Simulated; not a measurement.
Theory: DFT PBE, scalar-relativistic, plane waves, PAW. All cells share a 420 eV cutoff and Γ-centred k meshes spaced at most about 0.3 Å⁻¹ (about 0.25 or finer for metals, 2π included). No spin polarisation.

Temperature and zero-point effects are left out.

Two relaxed structures of Ba₂TaC₂:

1.

```yaml
crystal:
  lattice:
    - [-1.65643, 3.05672, 5.46564]
    - [1.65643, -3.05672, 5.46564]
    - [1.65643, 3.05672, -5.46564]
  atoms:
    - { symbol: Ba, position: [0.66586, 0.66586, 0.00000] }
    - { symbol: Ba, position: [0.33414, 0.33414, 0.00000] }
    - { symbol: Ta, position: [0.00000, 0.00000, 0.00000] }
    - { symbol: C, position: [0.87216, 0.37217, 0.50000] }
    - { symbol: C, position: [0.12784, 0.62784, 0.50000] }
```

2.

```yaml
crystal:
  lattice:
    - [3.45007, 0.00000, 0.00000]
    - [-1.72504, 2.98785, 0.00000]
    - [0.00000, 0.00000, 10.83768]
  atoms:
    - { symbol: Ba, position: [0.66667, 0.33333, 0.27279] }
    - { symbol: Ba, position: [0.33333, 0.66667, 0.72721] }
    - { symbol: Ta, position: [0.00000, 0.00000, 0.00000] }
    - { symbol: C, position: [0.66667, 0.33333, 0.89333] }
    - { symbol: C, position: [0.33333, 0.66667, 0.10667] }
```

Question: Which form is favoured at zero pressure, and by what margin per atom?

Answer: Cell 2 is lower, by 165 meV/atom. Cell 1 has space group Immm (No. 71), 22.1 Å³/atom and no gap on its mesh; cell 2 has space group P-3m1 (No. 164), 22.3 Å³/atom and no gap. Counting C atoms around Ba and Ta (those within 1.25 times the shortest such distance or 1.15 times the sum of covalent radii, 1.27 where that leaves under three; a plus sign parts nearer from farther groups), cell 1 has Ba 2+2, Ta 4 and cell 2 has Ba 3, Ta 6. Even the lower one lies +0.26 eV/atom against the reference forms of the elements (uncorrected), so neither is stable at this level. Both come from invented guesses. The lowest form computed isn't among them: it has space group P-6m2 (No. 187), 23.3 Å³/atom and lies 118 meV/atom below the best shown.

These runs have no spin–orbit coupling, which can matter for Ta. Cells relaxed within their symmetry can be saddle points. Some structure types and database cells were kept out of the candidates from the start, so a known form may be missing.
